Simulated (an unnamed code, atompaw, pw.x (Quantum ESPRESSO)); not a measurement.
# B (Z = 5): does the PAW (atompaw) potential hold in the solid?

```
Element                 : boron
Generator               : atompaw 4.2.0.5
Type                    : PAW
Functional              : PBE
Relativity              : scalar-relativistic
Frozen core             : [He]
Valence charge          : 3
Reference configuration : 2s2 2p1
Partial waves           : 2s (bound): rc 1.45 bohr; 2s channel at 0.1 Ry: rc 3.00 bohr; 2p (bound): rc 3.00 bohr; 2p channel at 4.8 Ry: rc 3.00 bohr; 3d channel at -0.1 Ry: rc 3.00 bohr
Local potential         : bessel scheme, radius 2.90 bohr
Core correction         : smooth core density matched at 2.45 bohr
Augmentation charge     : sinc compensation charge, radius 2.35 bohr; PAW radius 3.00 bohr; waves and projectors: custom rrkj vanderbiltortho
```

Atomic tests: cutoffs needed: 8 Ry and 15 Ry (the cutoffs (Ry, on a coarse ladder) from which the occupation-weighted sum of valence levels, in a spherical-Bessel basis at the reference potential, stays within 10 and 1 mRy of its value at 400 Ry); ghost test: no extra level below or beside the all-electron valence levels (s, p, d, f tested) (spherical-Bessel basis up to 400 Ry, 20 bohr box); lowest eigenvalue of the overlap operator: 0.22 (s channel).

Crystal test: bcc B in pw.x 7.5, no spin, 18³ k-points, Fermi–Dirac smearing 0.01 Ry, cutoffs 40/400 Ry. The reference is all-electron LAPW (unnamed code) with the same functional, mesh and smearing; V0 and B0 come from Birch–Murnaghan fits to the pressures at five volumes. Errors are pseudo minus all-electron; Δ is the rms difference of the E(V) curves that follow from these fits, minima aligned, over ±6 % about the mean V0. Mesh and smearing are coarse, so the numbers serve the comparison and aren't converged zero-temperature values; the lattice is a test structure that the element need not adopt.

| V (Å³/atom) | P all-electron (GPa) | P pseudo (GPa) |
| --- | --- | --- |
| 5.869 | 11.78 | 187.28 |
| 6.024 | 4.93 | 170.28 |
| 6.178 | -1.02 | 155.14 |
| 6.332 | -6.17 | 141.61 |
| 6.487 | -10.61 | 129.50 |

All-electron: a0 = 2.308 Å (V0 = 6.15 Å³/atom), B0 = 225.7 GPa.

Pseudopotential: converged, but broken (pressure over 100 GPa off). The pressure does not cross zero within the volumes sampled, so no fit is given. The largest radius (3.00 bohr) exceeds half the bond length (1.89 bohr), so the spheres overlap, which is one possible source of error among others. A pressure error of this size marks a broken potential; the numbers have no physical meaning.

Task: At the middle volume, how do free energy and pressure move when the wave cutoff is lowered (ecutrho held at 400 Ry)?

Result:

```json
{"cutoff (Ry)": "18", "shift of F (meV/atom)": "+7.5", "shift of P (GPa)": "-0.44"}
{"cutoff (Ry)": "24", "shift of F (meV/atom)": "+1.9", "shift of P (GPa)": "+0.00"}
{"cutoff (Ry)": "32", "shift of F (meV/atom)": "+0.9", "shift of P (GPa)": "-0.07"}
```

The 8 pw.x runs together took about 27 s on one core of a shared server CPU.
